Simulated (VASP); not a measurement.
# Zn (an interface model) in VASP: notebook, part 3 of 3

VASP 6.6.1. The steps go on from the part before.

## Step 6: Single point, PBE+D3(BJ)

This run uses another cell than the first one, of 15.30 Å³/atom, 0.995 times its volume.

File INCAR:

```
PREC     = Accurate       # precision mode
ENCUT    = 520            # plane-wave cutoff, eV
EDIFF    = 1E-6           # SCF threshold, eV
ISMEAR   = 1              # smearing method
SIGMA    = 0.1            # smearing width, eV
LREAL    = False          # projectors in reciprocal space
LASPH    = True           # aspherical terms in the spheres
NELM     = 60             # most SCF steps
ALGO     = Normal         # electronic algorithm
ISIF     = 2              # what is computed and relaxed
LWAVE    = False          # write WAVECAR
LCHARG   = False          # write CHGCAR
GGA      = PE             # functional
IVDW     = 12             # dispersion correction
NBANDS   = 84             # bands
KPAR     = 4
```

File KPOINTS:

```
Automatic mesh
0
Gamma
  20 20 3
```

File POSCAR:

```
Zn                                      
1.0
    2.6859310000      0.0000000000      0.0000000000
   -1.3429655000      2.3260845200      0.0000000000
    0.0000000000      0.0000000000     29.3901149512
  Zn            
    12
Direct
     0.0000000000000000    0.0000000000000000    0.0004561278207129
     0.3333330000000032    0.6666669999999968    0.0838548812659308
     1.0000000000000000    0.0000000000000000    0.1661451187340692
     0.3333330000000032    0.6666669999999968    0.2495438721792871
     0.6666669999999968    0.3333330000000032    0.3337894578207150
     0.0000000000000000    1.0000000000000000    0.4171882212659265
     0.6666669999999968    0.3333330000000032    0.4994784487340714
     0.0000000000000000    0.0000000000000000    0.5828772021792892
     0.3333330000000032    0.6666669999999968    0.6671227978207108
     0.6666669999999968    0.3333330000000032    0.7505215512659288
     0.3333330000000032    0.6666669999999968    0.8328117787340733
     0.6666669999999968    0.3333330000000032    0.9162105421792850
```

Potentials or basis: VASP PAW PBE potentials, release 64 (Zn).

On the command line:

```console
> cat potpaw_PBE.64/Zn/POTCAR > POTCAR
> mpirun -np 4 vasp_std > vasp.out
```

OUTCAR:

```text
PREC = Accurate
   ENCUT = 520
   EDIFF = 1E-6
   ISMEAR = 1
   LREAL = False
   LASPH = True
   NELM = 60
   ISIF = 2
   GGA = PE
   IVDW = 12
 IVDW          = 12

 ion  position               nearest neighbor table
   1  0.000  0.000  0.000-   2 2.90   2 2.90   2 2.90  12 2.92  12 2.92  12 2.92
   2  0.333  0.667  0.084-   3 2.87   3 2.87   3 2.87   1 2.90   1 2.90   1 2.90
   3  0.000  0.000  0.166-   2 2.87   2 2.87   2 2.87   4 2.90   4 2.90   4 2.90
   4  0.333  0.667  0.250-   3 2.90   3 2.90   3 2.90   5 2.92   5 2.92   5 2.92
   5  0.667  0.333  0.334-   6 2.90   6 2.90   6 2.90   4 2.92   4 2.92   4 2.92
   6  0.000  0.000  0.417-   7 2.87   7 2.87   7 2.87   5 2.90   5 2.90   5 2.90
   7  0.667  0.333  0.499-   6 2.87   6 2.87   6 2.87   8 2.90   8 2.90   8 2.90
   8  0.000  0.000  0.583-   7 2.90   7 2.90   7 2.90   9 2.92   9 2.92   9 2.92
   9  0.333  0.667  0.667-  10 2.90  10 2.90  10 2.90   8 2.92   8 2.92   8 2.92
  10  0.667  0.333  0.751-  11 2.87  11 2.87  11 2.87   9 2.90   9 2.90   9 2.90
  11  0.333  0.667  0.833-  10 2.87  10 2.87  10 2.87  12 2.90  12 2.90  12 2.90
  12  0.667  0.333  0.916-  11 2.90  11 2.90  11 2.90   1 2.92   1 2.92   1 2.92

  LATTYP: Found a hexagonal cell.
[... 2310 lines left out ...]

 Edisp (eV)   -4.79488

 E8    (eV) :    -2.0158

  FORCE on cell =-STRESS in cart. coord.  units (eV):
  Direction    XX          YY          ZZ          XY          YZ          ZX
  --------------------------------------------------------------------------------------
  -------------------------------------------------------------------------------------
  Total      -5.51924    -5.51924    -4.93708     0.00000     0.00000    -0.00000
  in kB     -48.15797   -48.15797   -43.07838     0.00000     0.00000    -0.00000
  external pressure =      -46.46 kB  Pullay stress =        0.00 kB

 VOLUME and BASIS-vectors are now :
 -----------------------------------------------------------------------------
  energy-cutoff  :      520.00
  volume of cell :      183.62
      direct lattice vectors                 reciprocal lattice vectors
     2.685931000  0.000000000  0.000000000     0.372310383  0.214953496  0.000000000
    -1.342965500  2.326084520  0.000000000     0.000000000  0.429906992  0.000000000
     0.000000000  0.000000000 29.390114951     0.000000000  0.000000000  0.034025046

 POSITION                                       TOTAL-FORCE (eV/Angst)
 -----------------------------------------------------------------------------------
      0.00000      0.00000      0.01341        -0.000000      0.000000      0.002094
     -0.00000      1.55072      2.46450        -0.000000     -0.000000     -0.008268
      0.00000      0.00000      4.88302         0.000000      0.000000      0.008268
     -0.00000      1.55072      7.33412        -0.000000     -0.000000     -0.002094
      1.34297      0.77536      9.81011         0.000000      0.000000      0.002094
      0.00000      0.00000     12.26121        -0.000000     -0.000000     -0.008268
      1.34297      0.77536     14.67973         0.000000      0.000000      0.008268
      0.00000      0.00000     17.13083        -0.000000     -0.000000     -0.002094
     -0.00000      1.55072     19.60682         0.000000      0.000000      0.002094
      1.34297      0.77536     22.05791        -0.000000     -0.000000     -0.008268
     -0.00000      1.55072     24.47643         0.000000      0.000000      0.008268
      1.34297      0.77536     26.92753        -0.000000     -0.000000     -0.002094
 -----------------------------------------------------------------------------------
    total drift:                                0.000000      0.000001      0.000020

  FREE ENERGIE OF THE ION-ELECTRON SYSTEM (eV)
  ---------------------------------------------------
  free  energy   TOTEN  =       -17.9498693994 eV

  energy  without entropy=      -17.9498615503  energy(sigma->0) =      -17.94986678
```

stdout:

```text
POSCAR found type information on POSCAR Zn
 POSCAR found :  1 types and      12 ions
 scaLAPACK will be used
 LDA part: xc-table for (Slater+PW92), standard interpolation
 POSCAR, INCAR and KPOINTS ok, starting setup
 FFT: planning ... GRIDC
 FFT: planning ... GRID_SOFT
 FFT: planning ... GRID
 WAVECAR not read
 entering main loop
```

Wall time 6.6 min (4 MPI ranks of Intel Xeon 6975P-C (Granite Rapids), shared host); peak memory 1.1 GiB.

Results:

- Free energy: -17.9499 eV
- Pressure: -4.6 GPa
- Largest force: 0.008 eV/Å
- Band gap on the k mesh: none (metal or under the smearing width)
- Dispersion energy per atom: -0.400 eV

Forces on the atoms (eV/Å):
```
Zn   0.000  0.000  0.002
Zn   0.000  0.000 -0.008
Zn   0.000  0.000  0.008
Zn   0.000  0.000 -0.002
Zn   0.000  0.000  0.002
Zn   0.000  0.000 -0.008
Zn   0.000  0.000  0.008
Zn   0.000  0.000 -0.002
Zn   0.000  0.000  0.002
Zn   0.000  0.000 -0.008
Zn   0.000  0.000  0.008
Zn   0.000  0.000 -0.002
```

Stress tensor (GPa, compression positive):
```
-4.82  0.00  0.00
 0.00 -4.82  0.00
 0.00  0.00 -4.31
```

## Step 7: Single point, PBE

This run uses another cell than the first one, of 15.30 Å³/atom, 0.995 times its volume.

Edit INCAR of step 6 so:

```diff
@@ -3,4 +3,4 @@
 EDIFF    = 1E-6           # SCF threshold, eV
-ISMEAR   = 1              # smearing method
-SIGMA    = 0.1            # smearing width, eV
+ISMEAR   = 0              # smearing method
+SIGMA    = 0.6            # smearing width, eV
 LREAL    = False          # projectors in reciprocal space
@@ -13,3 +13,2 @@
 GGA      = PE             # functional
-IVDW     = 12             # dispersion correction
 NBANDS   = 84             # bands
```

KPOINTS is that of step 6.

POSCAR is that of step 6.

On the command line:

```console
> cat potpaw_PBE.64/Zn/POTCAR > POTCAR
> mpirun -np 4 vasp_std > vasp.out
```

It took 6.7 min on 4 MPI ranks of Intel Xeon 6975P-C (Granite Rapids), shared host; peak memory 1.1 GiB.

Results (log left out):

```
Free energy            : -13.4576 eV
Pressure               : -0.1 GPa
Largest force          : 0.015 eV/Å
Band gap on the k mesh : none (metal or under the smearing width)
```

Forces in eV/Å, atoms in the order of the input:
```
Zn   0.000  0.000 -0.005
Zn   0.000  0.000 -0.015
Zn   0.000  0.000  0.015
Zn   0.000  0.000  0.005
Zn   0.000  0.000 -0.005
Zn   0.000  0.000 -0.015
Zn   0.000  0.000  0.015
Zn   0.000  0.000  0.005
Zn   0.000  0.000 -0.005
Zn   0.000  0.000 -0.015
Zn   0.000  0.000  0.015
Zn   0.000  0.000  0.005
```

Stress tensor (GPa, compression positive):
```
-0.20  0.00  0.00
 0.00 -0.20  0.00
 0.00  0.00  0.17
```

Levels at points of the mesh, in eV from the Fermi level:
```tsv
k point	band 69	band 70	band 71	band 72	band 73	band 74	band 75	band 76
(0.00, 0.00, 0.00)	-6.69	-5.17	-5.17	-3.49	-2.81	-0.76	-0.76	1.93
(0.50, 0.00, 0.00)	-2.12	-1.79	-1.45	-1.45	-0.39	-0.39	0.26	0.83
```

## Step 8: Overview

| task | level | cell | k mesh | smearing | mesh quality | gap on the mesh (eV) | pressure (GPa) | largest force (eV/Å) |
| --- | --- | --- | --- | --- | --- | --- | --- | --- |
| relaxation of cell and atoms | PBE | relaxed | 20 × 20 × 3 | methfessel-paxton 0.1 eV | not flagged | none | -0.3 | 0.01 |
| single point | PBE | R-3m, 15.3 Å³/atom | 20 × 20 × 3 | methfessel-paxton 0.1 eV | not flagged | none | -0.3 | 0.01 |
| single point | PBE | R-3m, 15.3 Å³/atom | 29 × 29 × 4 | methfessel-paxton 0.1 eV | not flagged | none | -0.3 | 0.01 |
| single point | PBE | R-3m, 15.3 Å³/atom | 6 × 6 × 1 | methfessel-paxton 0.1 eV | coarse | none | 0.4 | 0.01 |
| single point | PBE+D3(BJ) | R-3m, 15.3 Å³/atom | 20 × 20 × 3 | methfessel-paxton 0.1 eV | not flagged | none | -4.6 | 0.01 |
| single point | PBE | R-3m, 15.3 Å³/atom | 20 × 20 × 3 | gaussian 0.6 eV | not flagged | none | -0.1 | 0.02 |

Alike in all rows: potentials or basis VASP PAW PBE potentials, release 64 (Zn); no spin polarisation; cutoff (eV) 520.

Caveats: some runs use coarse meshes.

Total energies depend on the potentials used, so only differences within one code and one set of settings carry meaning.
